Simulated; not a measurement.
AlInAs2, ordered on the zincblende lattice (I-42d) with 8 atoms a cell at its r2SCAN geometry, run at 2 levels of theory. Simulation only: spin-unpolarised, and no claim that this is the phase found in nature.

The r2SCAN input:
```yaml
crystal:
  lattice:
    - [-2.945429366, 2.945429366, 5.8652849045]
    - [2.945429366, -2.945429366, 5.8652849045]
    - [2.945429366, 2.945429366, -5.8652849045]
  atoms:
    - { symbol: Al, position: [0.0, 0.0, 0.0] }
    - { symbol: As, position: [0.375, 0.3487821239, 0.4737821239] }
    - { symbol: Al, position: [0.75, 0.25, 0.5] }
    - { symbol: As, position: [0.0987821239, 0.625, -0.0262178761] }
    - { symbol: In, position: [0.5, 0.5, 0.0] }
    - { symbol: As, position: [0.875, 0.9012178761, 0.5262178761] }
    - { symbol: In, position: [0.25, 0.75, 0.5] }
    - { symbol: As, position: [0.6512178761, 0.125, 0.0262178761] }
kpoints:
  mp_grid: { grid: [6, 6, 6] }
  band_path:
    path:
      - [0.0, 0.0, 0.0]
      - [0.0, 0.0, 0.5]
      - [0.25, 0.25, 0.25]
      - [0.0, 0.5, 0.0]
      - [0.5, 0.5, -0.5]
      - [0.3130462135, 0.6869537865, -0.3130462135]
      - [-0.3130462135, 0.3130462135, 0.3130462135]
      - [-0.1260924269, 0.1260924269, 0.5]
      - [0.5, 0.5, -0.1260924269]
    npoints: 1
hamiltonian:
  xc: r2scan
scf:
  occupations: { method: fixed }
  n_extra_bands: 6
output:
  forces: true
  stress: true
  eigenvalues: true
```

Main results, then, where recorded, the levels near the gap in eV from the Fermi energy (columns number the bands from 0), one row a point of the path (Γ, X, P, N, M, S, S₀, R, G):
```
Crystal: 8 atoms, lattice volume = 203.538 Å³
Symmetry: 8 space group operations
Space group: I-42d (ITA 122)
```
```
Basis set: ecut = 500 eV, 5117 PW (Γ)
k-points: 30 of 216 (time reversal used)
SCF 1 converged in 7 iterations: F = -31766.833857 eV  dr2 = 1.61e-8
Free energy (F): -31766.833857 eV
Fermi energy:    6.770145 eV
--- Forces (eV/Å), atoms counted from 1 ---
  atom   1  Al      0.00000      0.00000      0.00000
  atom   2  As      0.00041      0.00000      0.00000
  atom   3  Al      0.00000      0.00000      0.00000
  atom   4  As      0.00000      0.00041      0.00000
  atom   5  In      0.00000      0.00000      0.00000
  atom   6  As    -0.00041      0.00000      0.00000
  atom   7  In      0.00000      0.00000      0.00000
  atom   8  As      0.00000    -0.00041      0.00000
--- Stress (GPa, compression-positive) ---
       -0.003183       0.000000       0.000000
        0.000000      -0.003183       0.000000
        0.000000       0.000000      -0.003383
  P = ⅓ Tr σ = -0.0032 GPa (-0.032 kbar)
```
```tsv
band_42	band_43	band_44	band_45	band_46	band_47	band_48
-2.117	-0.026	-0.026	0.000	1.299	1.858	2.254
-0.847	-0.847	-0.733	-0.733	1.836	1.836	3.484
-0.974	-0.974	-0.794	-0.794	2.394	2.394	3.276
-1.761	-1.731	-1.081	-0.880	3.404	3.543	3.829
-1.416	-1.416	-1.252	-1.252	1.972	1.972	2.264
-1.758	-1.735	-0.867	-0.760	2.398	3.036	3.676
-1.758	-1.735	-0.867	-0.760	2.398	3.036	3.676
-1.001	-1.001	-0.920	-0.920	2.196	2.196	4.106
-1.001	-1.001	-0.920	-0.920	2.196	2.196	4.106
```

The r2SCAN gap is direct at Γ: 1.30 eV.

Problem. In the first input these blocks are replaced (the band path and keys that only write files left aside):
```yaml
kpoints:
  mp_grid: { grid: [4, 4, 4] }
hamiltonian:
  xc: pbe0
```
What comes out?

Solution.
```
Basis set: ecut = 420 eV, 3931 PW (Γ)
k-points: 13 of 64 (time reversal used)
SCF 1 stopped early in 5 iterations: F = -31698.088273 eV  dr2 = 3.06e-6
Exchange kernel: α = 0.2500, full range, Wigner–Seitz truncation, v(0) = 19126.8489 eV·Å³, q-mesh 4×4×4
SCF 2 stopped early in 7 iterations: F = -31710.746174 eV  dr2 = 6.91e-6
hybrid outer 1: dexx = +4.451e-2 eV, tail = 2.19e-4 eV
SCF 3 converged in 7 iterations: F = -31710.747104 eV  dr2 = 9.63e-10
hybrid outer 2: dexx = +7.937e-6 eV, tail = 1.37e-7 eV, Δε = 2.61e-3 eV, ΔF = 1.77e-3 eV/Å
SCF 4 converged in 2 iterations: F = -31710.747104 eV  dr2 = 3.53e-10
hybrid outer 3: dexx = +1.214e-9 eV, tail = 9.95e-10 eV, Δε = 3.96e-5 eV, ΔF = 3.29e-5 eV/Å
Free energy (F): -31710.747104 eV
Fermi energy:    6.254120 eV
--- Forces (eV/Å), atoms counted from 1 ---
  atom   1  Al      0.00000      0.00000      0.00000
  atom   2  As      0.05113      0.00000      0.00000
  atom   3  Al      0.00000      0.00000      0.00000
  atom   4  As      0.00000      0.05113      0.00000
  atom   5  In      0.00000      0.00000      0.00000
  atom   6  As    -0.05113      0.00000      0.00000
  atom   7  In      0.00000      0.00000      0.00000
  atom   8  As      0.00000    -0.05113      0.00000
--- Stress (GPa, compression-positive) ---
       -0.115228       0.000000       0.000000
        0.000000      -0.115228       0.000000
        0.000000       0.000000      -0.091053
  P = ⅓ Tr σ = -0.1072 GPa (-1.072 kbar)
```
```tsv
band_42	band_43	band_44	band_45	band_46	band_47	band_48
-2.287	-0.023	-0.023	0.000	2.157	2.767	3.259
-0.914	-0.914	-0.785	-0.785	2.778	2.778	4.496
-1.047	-1.047	-0.859	-0.859	3.406	3.406	4.237
-1.909	-1.865	-1.174	-0.943	4.495	4.622	4.852
-1.532	-1.532	-1.350	-1.350	2.881	2.881	3.280
-1.906	-1.877	-0.934	-0.816	3.335	4.098	4.751
-1.906	-1.877	-0.934	-0.816	3.335	4.098	4.751
-1.066	-1.066	-0.988	-0.988	3.144	3.144	5.188
-1.066	-1.066	-0.988	-0.988	3.144	3.144	5.188
```
PBE0 gives a direct gap of 2.16 eV at Γ. The mean stress, -0.1 GPa, is small, and the program warns that its thresholds are loose for a hybrid's stress.

The hybrids run on coarser meshes, which limits their stresses and small splittings of levels.

Totals of different functionals can't be compared.

Spin-orbit coupling is left out, which matters wherever the heavy atoms make up the band edges.

Wall-clock times with 8 atoms in the input: r2SCAN single point, 27 s on 2 threads; PBE band structure, 29 s on 2 threads; PBE relaxation, 50 s on 2 threads; r2SCAN relaxation, 1.7 min on 2 threads; PBE0 single point, 2 min on one NVIDIA H100 GPU, with 2 threads. They ran on 2 threads of AMD EPYC 7R13 (Zen 3), plus one NVIDIA H100 GPU for one of the runs. This isn't a like-for-like benchmark. The hosts were shared with other jobs. The program was a development build.
